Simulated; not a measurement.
# Relaxing AlTlIr

The calculation used an electronic-structure code, DFT PBE, scalar-relativistic, plane waves, PAW. Cutoff 420 eV, Γ-centred k mesh, Gaussian smearing, no spin polarisation in the final step.

The start puts AlTlIr on the sites of a reported CrCoGe cell (P6_3/mmc, No. 194), with Al in place of Cr, Tl in place of Co, Ir in place of Ge, at a guessed volume.

```
Al Tl Ir
1.0
     4.67356    0.00000    0.00000
    -2.33678    4.04742    0.00000
     0.00000    0.00000    5.87621
Al Tl Ir
2 2 2
Direct
  0.00000 0.00000 0.00000
  0.00000 0.00000 0.50000
  0.33333 0.66667 0.25000
  0.66667 0.33333 0.75000
  0.33333 0.66667 0.75000
  0.66667 0.33333 0.25000
```

Cell and atoms relax at zero pressure; the relaxation can't lower the symmetry of the start.

Energies over the elements count from the elements' standard structures at the same level, with no empirical corrections.

(1) Describe the relaxed structure.

(2) What are its volume, energy, density and gap?

Answers

(1) It keeps P6_3/mmc (No. 194). Conventional cell: a = 4.748 Å, c = 5.611 Å. Al has 2 Al at 2.81 Å, 6 Ir at 3.08 Å and 6 Tl at 3.08 Å; Tl is coordinated by 5 Ir at 2.74–2.81 Å and 6 Al at 3.08 Å; Ir has 5 Tl at 2.74–2.81 Å and 6 Al at 3.08 Å.

```xyz
6
Lattice="4.7476 0.0000 0.0000 -2.3738 4.1116 0.0000 0.0000 0.0000 5.6107" Properties=species:S:1:pos:R:3 pbc="T T T"
Al    0.0000    0.0000    0.0000
Al    0.0000    0.0000    2.8054
Tl    0.0000    2.7410    1.4027
Tl    2.3738    1.3705    4.2080
Ir    0.0000    2.7410    4.2080
Ir    2.3738    1.3705    1.4027
```

(2) The volume per atom is 18.25 Å³ and the density is 12.84 g/cm³. The energy over the elements is 0.40 eV/atom. The gap on the 12×12×8 mesh is 0 eV (a metal).

The final run used a 12×12×8 mesh on its 6-atom cell and 0.10 eV smearing. For metals, differences of a few meV/atom aren't resolved. Spin–orbit coupling is left out. A structure relaxed within its symmetry needn't be a true minimum.

Cost: 3 runs of about 3.3 core-minutes in all, on Arm Neoverse V1 (shared hosts).